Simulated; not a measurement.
**A defect in a wire: Mo wire along [111], 4 atoms a period, Co in place of one Mo**

Wanted: the relaxed defect and the transmission past it, beside the channels of the perfect wire.

Main program and level: unnamed code; DFT PBE, plane waves, PAW; relaxation of a wire's period, in the first sound run; inputs show where later runs differ.

## Step 1: Starting point

The cell holds 4 atoms: 4 Mo. Its edges and angles: a = 11.269 Å, b = 9.380 Å, c = 2.737 Å, α = 90.0°, β = 90.0°, γ = 90.0°. Vacuum lies along a and b. The structure's axis is c.

## Step 2: The relaxed wire

Band widths follow the bond lengths, so the wire is relaxed first. The atoms and the third cell vector are free; the box across stays fixed as vacuum. A Fermi-Dirac smearing is set since the result may be a metal. The pressure printed is a third of the stress's trace over the whole box, vacuum included; only the stress along the axis is relaxed.

Contents of input.yaml:

```yaml
crystal:
  lattice:
    - [11.269, 0.0, 0.0]
    - [0.0, 9.38, 0.0]
    - [0.0, 0.0, 2.736640276]
  atoms:
    - { symbol: Mo, position: [0.301712663, 0.500006887, 0.0] }
    - { symbol: Mo, position: [0.499996222, 0.362473348, 0.333333333] }
    - { symbol: Mo, position: [0.499996222, 0.637540426, 0.666666667] }
    - { symbol: Mo, position: [0.698279781, 0.500006887, 0.0] }
kpoints:
  mp_grid: { grid: [1, 1, 30] }
scf:
  occupations: { method: fermi_dirac, width: 0.05 }
hamiltonian:
  xc: pbe
relax:
  cell: { fix: [a, b, alpha, beta, gamma] }
  max_steps: 60
```

Run with:

```
dft run input.yaml --threads 4 --pin off --max-ram 16384MiB --backend cpu --events-out ev --progress --plain --runs-dir out
```

Numbers of over 12 decimals in the logs are rounded to 6 here.

The program printed:

```text
Engine: dft, aarch64-unknown-linux-gnu
Pseudopotentials: kind: paw
Pseudopotential: Mo, paw, valence charge 14, recommended cutoff 420 eV (normal), Mo.paw
Functional definition: PBE
  parameter kappa = 0.804
  parameter beta = 0.066725
  exchange = pbe_x(kappa = kappa, mu = beta*pi^2/3)
  correlation = pbe_c(beta = beta)
Crystal: 4 atoms, lattice volume = 289.272 Å³
Basis set: ecut = 420 eV, 5671 PW (Γ), exchange–correlation on 160×128×40 points (8 copies of the dense FFT grid, shifted against one another)
Bands: 34, of which v1, the nominal top of the filled ones, is band 28 counted from 1 (27 counted from 0)
Symmetry: 4 space group operations
Space group: P2/m (ITA 10), of the structure as read, at distance tolerance 6.6e-5 Å
k-points: 16 of 30
Non-local potential: Mo, projectors of the file, l = 0: 3, l = 1: 2, l = 2: 2, l = 3: 1
PAW form: soft (Blöchl's): semilocal exchange-correlation on the pseudo side does not see the compensation charge
PAW one-centre angular grid: Mo, 590 points (default); XC on 64 Gauss nodes
Initial density: superposition of atomic densities (neutral atoms: chi_scale 0, normalization atom), corrected by the library's trained network
Initial wavefunctions: pseudopotential atomic-orbital guess
Functional: x = pbe(κ = 0.804, μ = 0.219515), c = pbe(β = 0.066725)
SCF iter   1: F=—  HF=-19813.998854 eV  |F-HF|=—  |Δ(HF+E_count)|=         —  Δρ=8.61e-3  dr2=7.20e-1  ethr=1.77e-3  ⟨swp⟩=7.5  Hψ=2496  notcnv=0
preconditioner: auto → LDOS  [metal: Δε(μ)=0.037 eV  Ē_g=2.617 eV  σ=0.050 eV  W_gap=0.18  n_scr=32 (ndim 8)  ℏωp=10.7 eV  f_vac=0.572  D(μ)=9.02/eV (n_scr^D=56)  β→1.0]
SCF iter   2: F=—  HF=-19813.988455 eV  |F-HF|=—  |Δ(HF+E_count)|=   1.04e-2  Δρ=4.76e-3  dr2=1.60e-1  ethr=1.29e-3  ⟨swp⟩=2.0  Hψ=730  notcnv=0
SCF iter   3: F=—  HF=-19813.980066 eV  |F-HF|=—  |Δ(HF+E_count)|=   8.39e-3  Δρ=1.57e-3  dr2=2.23e-2  ethr=2.85e-4  ⟨swp⟩=2.0  Hψ=772  notcnv=0
SCF iter   4: F=—  HF=-19813.979459 eV  |F-HF|=—  |Δ(HF+E_count)|=   6.07e-4  Δρ=3.59e-4  dr2=9.45e-4  ethr=3.98e-5  ⟨swp⟩=1.6  Hψ=572  notcnv=0
SCF iter   5: F=—  HF=-19813.979461 eV  |F-HF|=—  |Δ(HF+E_count)|=   2.16e-6  Δρ=9.83e-5  dr2=5.36e-5  ethr=1.69e-6  ⟨swp⟩=2.2  Hψ=778  notcnv=0
SCF iter   6: F=—  HF=-19813.979422 eV  |F-HF|=—  |Δ(HF+E_count)|=   3.89e-5  Δρ=3.72e-5  dr2=1.15e-5  ethr=9.57e-8  ⟨swp⟩=2.0  Hψ=783  notcnv=0
SCF iter   7: F=—  HF=-19813.979423 eV  |F-HF|=—  |Δ(HF+E_count)|=   1.06e-6  Δρ=1.28e-5  dr2=8.06e-7  ethr=2.06e-8  ⟨swp⟩=2.0  Hψ=744  notcnv=0
SCF iter   8: F=—  HF=-19813.979423 eV  |F-HF|=—  |Δ(HF+E_count)|=   3.93e-7  Δρ=6.77e-6  dr2=4.82e-7  ethr=1.79e-10  ⟨swp⟩=6.1  Hψ=2209  notcnv=0
SCF iter   9: F=-19813.979423 eV  HF=-19813.979423 eV  |F-HF|=2.76e-8  |Δ(HF+E_count)|=   3.10e-8  Δρ=2.25e-6  dr2=3.71e-8  ethr=1.79e-10  ⟨swp⟩=3.2  Hψ=1861  notcnv=0
SCF 1 converged in 9 iterations: F = -19813.979423 eV  dr2 = 3.71e-8
  greatest PAW one-centre occupation: 0.998 electrons in one spin orbital (limit 2), on the Mo atom at site 3 (counted from 0), in its partial waves of l = 0
relax step   1: F+E_penalty+E_count = -19813.97942343 eV  Δ(F+E_penalty+E_count) = +0.000e0 eV  max|allowed force component| = 3.218e0 eV/Å  Δτ_max = 0.0000 Å  P = -6.625 GPa  Ω = 289.272 Å³  fix = [a, b, alpha, beta, gamma]  reactions: a -7.987, b -4.039 GPa; alpha -0.954 GPa/rad  (9 SCF iters, dr2 threshold 1.00e-7 eV, accepted)
Crystal: 4 atoms, lattice volume = 283.259 Å³
Basis set: ecut = 420 eV, 5535 PW (Γ), exchange–correlation on 160×128×40 points (8 copies of the dense FFT grid, shifted against one another)
Initial density: handed on by an earlier stage of this run
Initial wavefunctions: those handed on with the density
SCF iter   1: F=—  HF=-19815.638930 eV  |F-HF|=—  |Δ(HF+E_count)|=         —  Δρ=1.71e-2  dr2=2.27e0  ethr=3.10e-3  ⟨swp⟩=10.1  Hψ=2667  notcnv=0
preconditioner: auto → LDOS  [metal: Δε(μ)=0.030 eV  Ē_g=3.378 eV  σ=0.050 eV  W_gap=0.15  n_scr=32 (ndim 8)  ℏωp=10.8 eV  f_vac=0.605  D(μ)=8.01/eV (n_scr^D=42)  β→1.0]
SCF iter   2: F=—  HF=-19815.969871 eV  |F-HF|=—  |Δ(HF+E_count)|=   3.31e-1  Δρ=2.24e-2  dr2=5.39e0  ethr=3.10e-3  ⟨swp⟩=3.1  Hψ=1033  notcnv=0  recentre
SCF iter   3: F=—  HF=-19815.487862 eV  |F-HF|=—  |Δ(HF+E_count)|=   4.82e-1  Δρ=6.09e-3  dr2=3.25e-1  ethr=3.10e-3  ⟨swp⟩=3.1  Hψ=933  notcnv=0
SCF iter   4: F=—  HF=-19815.468097 eV  |F-HF|=—  |Δ(HF+E_count)|=   1.98e-2  Δρ=1.24e-3  dr2=1.35e-2  ethr=5.81e-4  ⟨swp⟩=2.1  Hψ=749  notcnv=0
SCF iter   5: F=—  HF=-19815.469013 eV  |F-HF|=—  |Δ(HF+E_count)|=   9.16e-4  Δρ=4.03e-4  dr2=9.17e-4  ethr=2.42e-5  ⟨swp⟩=2.0  Hψ=737  notcnv=0
SCF iter   6: F=—  HF=-19815.469371 eV  |F-HF|=—  |Δ(HF+E_count)|=   3.58e-4  Δρ=2.09e-4  dr2=3.29e-4  ethr=1.64e-6  ⟨swp⟩=2.1  Hψ=747  notcnv=0
SCF iter   7: F=—  HF=-19815.469336 eV  |F-HF|=—  |Δ(HF+E_count)|=   3.58e-5  Δρ=6.24e-5  dr2=4.87e-5  ethr=5.87e-7  ⟨swp⟩=2.1  Hψ=680  notcnv=0
SCF iter   8: F=—  HF=-19815.469335 eV  |F-HF|=—  |Δ(HF+E_count)|=   6.47e-7  Δρ=2.30e-5  dr2=4.72e-6  ethr=8.70e-8  ⟨swp⟩=2.1  Hψ=764  notcnv=0
SCF iter   9: F=—  HF=-19815.469335 eV  |F-HF|=—  |Δ(HF+E_count)|=   2.77e-7  Δρ=1.02e-5  dr2=5.36e-7  ethr=8.42e-9  ⟨swp⟩=2.2  Hψ=813  notcnv=0
SCF iter  10: F=-19815.469335 eV  HF=-19815.469335 eV  |F-HF|=2.48e-8  |Δ(HF+E_count)|=   2.07e-7  Δρ=3.74e-6  dr2=8.71e-8  ethr=7.14e-10  ⟨swp⟩=5.1  Hψ=2076  notcnv=0
SCF 2 converged in 10 iterations: F = -19815.469335 eV  dr2 = 8.71e-8
  greatest PAW one-centre occupation: 0.999 electrons in one spin orbital (limit 2), on the Mo atom at site 3 (counted from 0), in its partial waves of l = 0
relax step   2: F+E_penalty+E_count = -19815.46933531 eV  Δ(F+E_penalty+E_count) = -1.490e0 eV  max|allowed force component| = 7.497e-1 eV/Å  Δτ_max = 0.1950 Å  P = -0.430 GPa  Ω = 283.259 Å³  energy of the carried Pulay correction = +3.029e-4 eV  fix = [a, b, alpha, beta, gamma]  reactions: a -1.654, b +0.639 GPa; alpha -0.979 GPa/rad  (10 SCF iters, dr2 threshold 4.00e-7 eV, accepted)
Crystal: 4 atoms, lattice volume = 283.636 Å³
Basis set: ecut = 420 eV, 5567 PW (Γ), exchange–correlation on 160×128×40 points (8 copies of the dense FFT grid, shifted against one another)
iter 1 solved again at ethr=5.75e-4 eV; its pass at ethr=3.10e-3 eV (dr2=3.22e-1 eV) is discarded
SCF iter   1: F=—  HF=-19815.618914 eV  |F-HF|=—  |Δ(HF+E_count)|=         —  Δρ=7.97e-3  dr2=3.43e-1  ethr=5.75e-4  ⟨swp⟩=1.3  Hψ=2681  notcnv=0
preconditioner: auto → LDOS  [metal: Δε(μ)=0.034 eV  Ē_g=3.428 eV  σ=0.050 eV  W_gap=0.17  n_scr=32 (ndim 8)  ℏωp=10.8 eV  f_vac=0.608  D(μ)=7.14/eV (n_scr^D=36)  β→1.0]
SCF iter   2: F=—  HF=-19815.661781 eV  |F-HF|=—  |Δ(HF+E_count)|=   4.29e-2  Δρ=9.17e-3  dr2=7.82e-1  ethr=5.75e-4  ⟨swp⟩=4.0  Hψ=1228  notcnv=0  recentre
SCF iter   3: F=—  HF=-19815.599493 eV  |F-HF|=—  |Δ(HF+E_count)|=   6.23e-2  Δρ=3.59e-3  dr2=1.00e-1  ethr=5.75e-4  ⟨swp⟩=2.4  Hψ=931  notcnv=0
SCF iter   4: F=—  HF=-19815.592665 eV  |F-HF|=—  |Δ(HF+E_count)|=   6.83e-3  Δρ=4.76e-4  dr2=1.08e-3  ethr=1.79e-4  ⟨swp⟩=2.1  Hψ=748  notcnv=0
SCF iter   5: F=—  HF=-19815.592859 eV  |F-HF|=—  |Δ(HF+E_count)|=   1.93e-4  Δρ=2.21e-4  dr2=3.06e-4  ethr=1.92e-6  ⟨swp⟩=2.1  Hψ=770  notcnv=0
SCF iter   6: F=—  HF=-19815.592879 eV  |F-HF|=—  |Δ(HF+E_count)|=   2.10e-5  Δρ=6.65e-5  dr2=2.64e-5  ethr=5.47e-7  ⟨swp⟩=2.0  Hψ=624  notcnv=0
SCF iter   7: F=—  HF=-19815.592884 eV  |F-HF|=—  |Δ(HF+E_count)|=   4.29e-6  Δρ=1.56e-5  dr2=1.38e-6  ethr=4.71e-8  ⟨swp⟩=2.0  Hψ=736  notcnv=0
SCF iter   8: F=-19815.592884 eV  HF=-19815.592884 eV  |F-HF|=2.74e-8  |Δ(HF+E_count)|=   5.01e-7  Δρ=5.64e-6  dr2=1.79e-7  ethr=7.14e-10  ⟨swp⟩=5.4  Hψ=2120  notcnv=0
SCF 3 converged in 8 iterations: F = -19815.592884 eV  dr2 = 1.79e-7
relax step   3: F+E_penalty+E_count = -19815.59288424 eV  Δ(F+E_penalty+E_count) = -1.235e-1 eV  max|allowed force component| = 5.077e-1 eV/Å  Δτ_max = 0.0719 Å  P = +0.778 GPa  Ω = 283.636 Å³  energy of the carried Pulay correction = +2.837e-4 eV  fix = [a, b, alpha, beta, gamma]  reactions: a +0.511, b +0.720 GPa; alpha -0.237 GPa/rad  (8 SCF iters, dr2 threshold 4.00e-7 eV, accepted)
[...]
relax step   4: F+E_penalty+E_count = -19815.61226868 eV  Δ(F+E_penalty+E_count) = -1.938e-2 eV  max|allowed force component| = 1.174e-1 eV/Å  Δτ_max = 0.0371 Å  P = -0.012 GPa  Ω = 285.004 Å³  energy of the carried Pulay correction = +2.143e-4 eV  fix = [a, b, alpha, beta, gamma]  reactions: a -0.116, b -0.106 GPa; alpha +0.008 GPa/rad  (8 SCF iters, dr2 threshold 4.00e-7 eV, accepted)
[...]
relax step   5: F+E_penalty+E_count = -19815.61401508 eV  Δ(F+E_penalty+E_count) = -1.746e-3 eV  max|allowed force component| = 8.291e-2 eV/Å  Δτ_max = 0.0090 Å  P = -0.004 GPa  Ω = 286.064 Å³  energy of the carried Pulay correction = +1.608e-4 eV  fix = [a, b, alpha, beta, gamma]  reactions: a -0.154, b -0.003 GPa; alpha +0.095 GPa/rad  (7 SCF iters, dr2 threshold 4.00e-7 eV, accepted)
[...]
relax step   6: F+E_penalty+E_count = -19815.61632392 eV  Δ(F+E_penalty+E_count) = -2.309e-3 eV  max|allowed force component| = 4.108e-2 eV/Å  Δτ_max = 0.0085 Å  P = +0.073 GPa  Ω = 287.773 Å³  energy of the carried Pulay correction = +7.492e-5 eV  fix = [a, b, alpha, beta, gamma]  reactions: a +0.048, b +0.091 GPa; alpha +0.049 GPa/rad  (7 SCF iters, dr2 threshold 4.00e-7 eV, accepted)
[...]
relax step   7: F+E_penalty+E_count = -19815.61652498 eV  Δ(F+E_penalty+E_count) = -2.011e-4 eV  max|allowed force component| = 7.701e-3 eV/Å  Δτ_max = 0.0036 Å  P = +0.036 GPa  Ω = 288.087 Å³  energy of the carried Pulay correction = +5.918e-5 eV  fix = [a, b, alpha, beta, gamma]  reactions: a +0.051, b +0.045 GPa; alpha -0.007 GPa/rad  (6 SCF iters, dr2 threshold 1.05e-7 eV, accepted)
Initial wavefunctions: pseudopotential atomic-orbital guess (no wavefunctions were taken with the density)
iter 1 solved again at ethr=2.01e-7 eV; its pass at ethr=3.10e-3 eV (dr2=1.13e-4 eV) is discarded
SCF iter   1: F=—  HF=-19815.616500 eV  |F-HF|=—  |Δ(HF+E_count)|=         —  Δρ=6.26e-6  dr2=1.11e-7  ethr=2.01e-7  ⟨swp⟩=4.4  Hψ=4169  notcnv=0
SCF iter   2: F=—  HF=-19815.616457 eV  |F-HF|=—  |Δ(HF+E_count)|=   4.26e-5  Δρ=5.49e-6  dr2=2.20e-7  ethr=1.97e-10  ⟨swp⟩=3.4  Hψ=1297  notcnv=0
SCF iter   3: F=—  HF=-19815.616457 eV  |F-HF|=—  |Δ(HF+E_count)|=   1.26e-8  Δρ=2.35e-6  dr2=5.49e-8  ethr=1.97e-10  ⟨swp⟩=2.0  Hψ=739  notcnv=0
SCF iter   4: F=—  HF=-19815.616457 eV  |F-HF|=—  |Δ(HF+E_count)|=   2.31e-9  Δρ=6.81e-7  dr2=3.12e-9  ethr=9.80e-11  ⟨swp⟩=2.0  Hψ=713  notcnv=0
SCF iter   5: F=—  HF=-19815.616457 eV  |F-HF|=—  |Δ(HF+E_count)|=  7.64e-11  Δρ=2.18e-7  dr2=3.79e-10  ethr=5.57e-12  ⟨swp⟩=2.1  Hψ=765  notcnv=0
SCF iter   6: F=-19815.616457 eV  HF=-19815.616457 eV  |F-HF|=1.09e-11  |Δ(HF+E_count)|=  7.28e-11  Δρ=6.36e-8  dr2=3.17e-11  ethr=1.00e-12  ⟨swp⟩=4.2  Hψ=2322  notcnv=0
SCF 8 converged in 6 iterations: F = -19815.616457 eV  dr2 = 3.17e-11
relax step   8: F+E_penalty+E_count = -19815.61645695 eV  Δ(F+E_penalty+E_count) = +6.803e-5 eV  max|allowed force component| = 7.869e-3 eV/Å  Δτ_max = 0.0000 Å  P = +0.038 GPa  Ω = 288.087 Å³  fix = [a, b, alpha, beta, gamma]  reactions: a +0.054, b +0.047 GPa; alpha -0.007 GPa/rad  stress off target by 1.45e-2 GPa on what of the cell is left free  SCF on the basis re-selected at this cell (its energy is not comparable with the rows above)  (6 SCF iters)
basis re-selected at this cell: Δ(F+E_penalty+E_count) = +6.803e-5 eV, ΔP = +0.002 GPa vs the last step (what re-selecting the basis moved, of the pressure what is left beyond the Pulay correction that the steps carried, after the strain that the cell walked since its last selection, with what the two solves' SCF thresholds leave and, on support functions, any second-order correction that the steps lacked; it is no m [...]
SCF converged after 6 iterations
Free energy (F): -19815.616457 eV
Harris-Foulkes:  -19815.616457 eV  (|F-HF|=1.09e-11)
Internal energy: -19815.571392 eV  (E = F + TS)
E sigma→0 (E₀):  -19815.593924 eV
Entropy (-TS):   -0.045065 eV (-11.266 meV/atom)
Fermi energy:    1.671051 eV
--- Per-component energies (eV) ---
  E_band       = -1287.590374
  E_kinetic    = 1764.083938
  E_local      = -19418.853104  (includes V_loc(G=0)·N_el)
  E_nonlocal   = 583.818062
  E_hartree    = 8635.517226
  E_xc         = -726.693050
  E_vxc        = -905.974508  (∫ρ·V_xc dr)
  E_paw        = -12809.086586  (= ΣΔE_a)
  E_vpaw       = -581.699736  (= ΣTr[D̂ρ^β])
  E_aug_tail   = 0.000179  (compensation charges beyond the density's cutoff)
  E_ewald      = 2155.641943
  E_smearing   = -0.045065  (= −TS)
  E_closure    = -0.000000  (closes the sum)
  Σ components = -19815.616457   (vs F -19815.616457, Δ=0.00e0)
--- Forces (eV/Å), atoms counted from 1 ---
  atom   1  Mo    -0.00786901     0.00000000     0.00000000
  atom   2  Mo     0.00000000     0.00270857    -0.00205095
  atom   3  Mo     0.00000000    -0.00270857     0.00205095
  atom   4  Mo     0.00786901     0.00000000     0.00000000
  max |Σ_I F_I| component: 0.00e0 eV/Å
--- Stress (GPa, compression-positive) ---
        0.053607       0.000000       0.000000
        0.000000       0.046878       0.007152
        0.000000       0.007153       0.014500
  P = ⅓ Tr σ = 0.0383 GPa (0.383 kbar)
--- Relaxed structure (7 steps of the walk, 7 accepted, 1 SCFs on fresh bases) ---
  F+E_penalty+E_count = -19815.61645695 eV   max|allowed force component| = 7.869e-3 eV/Å   (the final SCF, on the basis selected at the relaxed cell)
  cell:  # Å, volume = 288.0871 Å³
    - [11.269, 0.0, 0.0]
    - [0.0, 9.38, 0]
    - [0.0, 0, 2.725434]
  atoms:
    - { symbol: Mo, position: [0.326138, 0.500007, 0] }
    - { symbol: Mo, position: [0.499996, 0.374748, 0.284462] }
    - { symbol: Mo, position: [0.499996, 0.625266, 0.715538] }
    - { symbol: Mo, position: [0.673854, 0.500007, 0] }
```

Wall time 21 s (4 threads of Arm Neoverse V1, shared host); peak memory 0.64 GiB; 77 s of CPU time.

Step by step:

```
step  energy less that of the first step (eV)  largest force component (eV/Å)  pressure (GPa)  volume (Å³)
   1                                   0.0000                          3.2179           -6.63       289.27
   2                                  -1.4899                          0.7497           -0.43       283.26
   3                                  -1.6135                          0.5077            0.78       283.64
   4                                  -1.6328                          0.1174           -0.01       285.00
   5                                  -1.6346                          0.0829            0.00       286.06
   6                                  -1.6369                          0.0411            0.07       287.77
   7                                  -1.6371                          0.0077            0.04       288.09
  8*                                  -1.6370                          0.0079            0.04       288.09
```

Relaxation steps marked * repeat the geometry before them on a plane-wave basis chosen anew for their cell, so energy and pressure can jump there.

Forces are held to the 4 operations that the run works with; a distortion that breaks them can't arise in this run.

```
cell as run  before  after  change
      c (Å)   2.737  2.725  -0.4 %
```

The atoms that moved most (Å, along periodic axes as changes of fractional coordinates times the final cell, across vacuum about the mean position):

```
atom      dx      dy      dz  length
 Mo1   0.275   0.000   0.000   0.275
 Mo4  -0.275   0.000   0.000   0.275
 Mo3   0.000  -0.115   0.133   0.176
 Mo2   0.000   0.115  -0.133   0.176
```

Final coordinates:

```cif
data_structure
_symmetry_space_group_name_H-M 'P 1'
_symmetry_Int_Tables_number 1
_cell_length_a 11.2690
_cell_length_b 9.3800
_cell_length_c 2.7254
_cell_angle_alpha 90.000
_cell_angle_beta 90.000
_cell_angle_gamma 90.000
_cell_volume 288.09
loop_
_atom_site_label
_atom_site_type_symbol
_atom_site_fract_x
_atom_site_fract_y
_atom_site_fract_z
_atom_site_occupancy
Mo1 Mo 0.32614 0.50001 0.00000 1
Mo2 Mo 0.50000 0.37475 0.28446 1
Mo3 Mo 0.50000 0.62527 0.71554 1
Mo4 Mo 0.67385 0.50001 0.00000 1
```

Numbers from this step:

```yaml
energy_at_zero_smearing: -19815.5939 eV
cell_length_along_the_wire: 2.725 Å
```

The cell's length comes to 2.725 Å with spin left out.

(Continued in part 2 of 5.)

[Logs are printed without paths, hosts, clocks, repeated set-up lines and the standing remarks that a program may print on its own settings, such as how far it seeks lower states.]

[Hosts, paths, dates, database ids (printed as entryN), source tags and the programs' standing remarks are cut or masked in the printed files.]
